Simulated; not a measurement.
The calculation used DFT PBE, scalar-relativistic, plane waves, PAW. Settings: cutoff 420 eV, Γ-centred meshes spaced at most about 0.3 Å⁻¹, and about 0.25 Å⁻¹ or finer for metals (2π included), Gaussian smearing. No spin polarisation.

Temperature and zero-point effects are left out.

Two relaxed structures of TiGe₄Mo:

A.

```
CELL_PARAMETERS angstrom
3.33879 0.00000 0.00000
0.00000 3.33879 0.00000
0.00000 0.00000 8.49680
ATOMIC_POSITIONS crystal
Ti 0.50000 0.50000 0.50000
Ge 0.00000 0.00000 0.66651
Ge 0.50000 0.50000 0.15993
Ge 0.00000 0.00000 0.33349
Ge 0.50000 0.50000 0.84008
Mo 0.00000 0.00000 0.00000
```

B.

```
CELL_PARAMETERS angstrom
0.00000 4.35025 4.40545
2.47410 0.00000 4.40545
2.47410 4.35025 0.00000
ATOMIC_POSITIONS crystal
Ti 0.50000 0.50000 0.50000
Ge 0.08585 0.41415 0.08585
Ge 0.15901 0.84099 0.15901
Ge 0.84099 0.15901 0.84099
Ge 0.41415 0.08585 0.41415
Mo 0.75000 0.75000 0.75000
```

Problem. Which form is favoured at zero pressure, and by what margin per atom?

Solution. B is lower, by 26 meV/atom. A has space group P4/mmm (No. 123), 15.8 Å³/atom and no gap on its mesh; B has space group F222 (No. 22), 15.8 Å³/atom and no gap. B holds Ge–Ge chains (shortest 2.61 Å); in A the shortest Ge–Ge distance is 2.72 Å, near bonding range too. In A, around Ti lie 10 Ge at 2.75–2.89 Å and 4 Ti at 3.34 Å; Ge on its first site is surrounded by 4 Ti at 2.75 Å, 5 Ge at 2.78–2.83 Å, 1 Mo at 2.83 Å and 4 Ge at 3.34 Å; around Mo lie 10 Ge at 2.72–2.83 Å and 4 Mo at 3.34 Å; 1 more site not described. In B, around Ti lie 4 Ge at 2.63 Å, 6 Ge at 2.83–2.97 Å and 4 Mo at 3.33 Å; Ge on its first site has 2 Ge at 2.61 Å, 2 Ti at 2.63 Å, 3 Ge at 2.86–2.89 Å, 3 Mo at 2.86–2.92 Å and 4 Ge at 3.30–3.36 Å; around Mo lie 4 Ge at 2.65 Å, 6 Ge at 2.86–2.92 Å and 4 Ti at 3.33 Å; 1 more site not described. Both come from invented guesses. Shaken at random and relaxed again, A came back. Shaken at random and relaxed again, B came back. Checks on A: no imaginary mode on a 2×2×1 q mesh.

For metals, differences of a few meV/atom aren't resolved.
